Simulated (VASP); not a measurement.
A run of VASP 6.6.1:

The input INCAR:

```
SYSTEM = CuN
  ALGO = Normal
  EDIFF = 1E-7
  ENCUT = 520
  GGA = PS
  ISIF = 2
  ISMEAR = 0
  ISPIN = 2
  LASPH = .TRUE.
  LCHARG = .TRUE.
  LDAU = .TRUE.
  LDAUJ = 0 0
  LDAUL = 2 -1
  LDAUPRINT = 1
  LDAUTYPE = 2
  LDAUU = 7 0
  LELF = .TRUE.
  LMAXMIX = 4
  LORBIT = 11
  LREAL = .FALSE.
  LVHAR = .TRUE.
  LWAVE = .FALSE.
  MAGMOM = 0.6 -0.6 0 0
  NELM = 80
  PREC = Accurate
  SIGMA = 0.05
```

KPOINTS

```
k-points
0
G
  6 6 5
  0 0 0
```

File POSCAR:

```
CuN
1.0
    3.3738530700      0.0000000000      0.0000000000
    0.0000000000      3.3738530700      0.0000000000
    0.0000000000      0.0000000000      4.2004549800
Cu N
2 2
Direct
    0.0000000000      0.5000000000      0.0000000000
    0.5000000000      0.0000000000      0.5000000000
    0.0000000000      0.0000000000      0.2500000000
    0.0000000000      0.0000000000      0.7500000000
```

Potentials or basis: VASP PAW PBE potentials, release 64 (Cu, N).

Command:

```bash
$ cat potpaw_PBE.64/Cu/POTCAR potpaw_PBE.64/N/POTCAR > POTCAR
$ mpirun -np 1 vasp_std > vasp.out
```

Hardware: 1 thread of AMD EPYC 7R13 Processor (Zen 3) (shared host).

Question: How long does it take, and how much memory?

Answer: Run time: 56 s on 1 thread of AMD EPYC 7R13 Processor (Zen 3) (shared host), peak memory 0.17 GiB. Counts: scf iterations 16, k points 30.
